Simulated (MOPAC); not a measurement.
## AlP: one setting at a time in MOPAC

Simulated with MOPAC 23.2.5. This is a test of settings. The cell was built from a prototype and was relaxed with r2SCAN in plane waves (unnamed code). It may be hypothetical. It is a single sheet, repeated along a and b, with vacuum along c. All runs are without spin polarisation.

The sheet's in-plane cell has a = 3.918 Å, b = 3.918 Å (γ = 120.0°), and its outermost atoms lie 0.00 Å apart along the normal. Al is surrounded by 3 P at 2.26 Å; P is surrounded by 3 Al at 2.26 Å.

The base run uses PM7 on a cluster of 18 atoms.

```
PM7 1SCF GRADIENTS AUX(PRECISION=6) THREADS=1
crystal as a cluster of 3x3x1 conventional cells

Al -0.000000 1 2.261904 1 8.199170 1
P 1.958866 1 1.130952 1 8.200830 1
Al -1.958866 1 5.654759 1 8.199170 1
P -0.000000 1 4.523807 1 8.200830 1
Al -3.917732 1 9.047614 1 8.199170 1
P -1.958866 1 7.916662 1 8.200830 1
Al 3.917732 1 2.261904 1 8.199170 1
P 5.876598 1 1.130952 1 8.200830 1
Al 1.958866 1 5.654759 1 8.199170 1
P 3.917732 1 4.523807 1 8.200830 1
Al -0.000000 1 9.047614 1 8.199170 1
P 1.958866 1 7.916662 1 8.200830 1
Al 7.835464 1 2.261904 1 8.199170 1
P 9.794330 1 1.130952 1 8.200830 1
Al 5.876598 1 5.654759 1 8.199170 1
P 7.835464 1 4.523807 1 8.200830 1
Al 3.917732 1 9.047614 1 8.199170 1
P 5.876598 1 7.916662 1 8.200830 1
Tv 11.753196 1 0.000000 1 0.000000 1
Tv -5.876598 1 10.178566 1 0.000000 1
```

Command: `mopac run.mop`. It took 0.57 s on 1 thread of Arm Neoverse V1, on a shared host, peak memory 0.018 GiB.

It converged with a gap of 9.55 eV. MOPAC's gap is a Hartree-Fock orbital gap, usually far wider than a measured one, and its energy is the heat of formation.

Each further run moved one setting: method (Hamiltonian); CUTOFP (reach of the lattice sums in Å); cluster (size of the cluster in conventional cells). Changes are from the base run, which isn't itself converged in every setting; energies of another Hamiltonian, functional, basis or charge aren't compared.

```csv
setting,how it ended,gap change (eV),energy change (meV/atom),time (s)
method = MNDOD,converged,-1.47,–,0.93
CUTOFP = 10,converged,0.00,-0.5,0.32
method = AM1,converged,-4.42,–,0.2
method = PM6-D3H4,converged,-2.94,–,0.8
method = PM8 (poor on purpose),refused,–,–,0.04
cluster = 1x1x1 (poor on purpose),converged,2.95,3698.9,0.1
cluster = 4x4x1,converged,-0.09,7.1,1.5
```

CUTOFP = 10 changes nothing that matters here. With method = PM8 nothing was computed: the Hamiltonian has no parameters for an element here.

The end of the log, shortened, for method = PM8:

```
    NO.       ATOM           X           Y           Z
 DATA ARE NOT AVAILABLE FOR ELEMENT NO. 13
 DATA ARE NOT AVAILABLE FOR ELEMENT NO. 15
          SOME ELEMENTS HAVE BEEN SPECIFIED FOR WHICH
          NO PARAMETERS ARE AVAILABLE.  CALCULATION STOPPED.
          Parameters for some elements are missing
           Empirical Formula: Al9 P9  =    18 atoms
 *     Error and normal termination messages reported in this calculation     *
 * Parameters for some elements are missing                                   *
 * JOB ENDED NORMALLY                                                         *
 TOTAL JOB TIME:             0.00 SECONDS
 == MOPAC DONE ==
```
